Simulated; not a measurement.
The elements of this relaxed trial crystal are hidden behind letters.

```
lattice vectors (Å)
   4.4182    0.0000    0.0000
  -2.2091    3.8263    0.0000
   0.0000    0.0000    6.4145
fractional positions
X 0.6667 0.3333 0.5000
Z 0.0000 0.0000 0.0000
Q 0.3333 0.6667 0.0000
```

Computed with DFT PBE, scalar-relativistic, plane waves, PAW. Settings of the last relaxation (3-atom cell): 420 eV, 12×12×8 k points, Gaussian smearing of 0.10 eV, no spin polarisation.

```
Space group                                : P-6m2 (No. 187)
Conventional cell                          : a = 4.418 Å, c = 6.414 Å
Volume per atom                            : 36.15 Å³
Density                                    : 2.47 g/cm³
Formation energy                           : −0.11 eV/atom
Gap on the 12×12×8 mesh of the 3-atom cell : 0 eV (the bands overlap slightly)
```

Energies are uncorrected and count from the elements' standard states at the same level.

Q: X is an s-block element of period 3, Z is an s-block element of period 6 and Q is an s-block element of period 1. Which elements are they?

A: X = Na, Z = Ba, Q = H, so the formula is BaNaH. Density times volume gives a mean mass of 2.47 × 36.15/1.6605 = 53.8 u per atom, and this set has 53.8 u. Among the elements that the hints allow, noble gases aside, only these give it. Na is surrounded by 6 Ba at 4.10 Å, 6 H at 4.10 Å and 6 Na at 4.42 Å; Ba has 3 H at 2.55 Å, 6 Na at 4.10 Å and 6 Ba at 4.42 Å; H has 3 Ba at 2.55 Å and 6 Na at 4.10 Å.

The end has P3m1 (No. 156) at a tolerance of 0.01 Å; the cell shown is made exact in the group found at 0.05 Å. The zero gap may come from the functional, which often closes small gaps, or the cell may be a true semimetal. A structure relaxed within its symmetry needn't be a true minimum.

Wall time of the runs with 3 atoms in the input, where recorded: PBE single point, 5.3 s; PBE cell relaxation (2 runs), 2 to 5.9 min each. They ran on one thread of Arm Neoverse N1. Launch command: `dft run input.yaml --threads 1 --pin off --max-ram 2560MiB --backend cpu --events-out ev --progress --plain --runs-dir out`. This isn't a like-for-like benchmark. The hosts were shared with other jobs. The program was a development build.
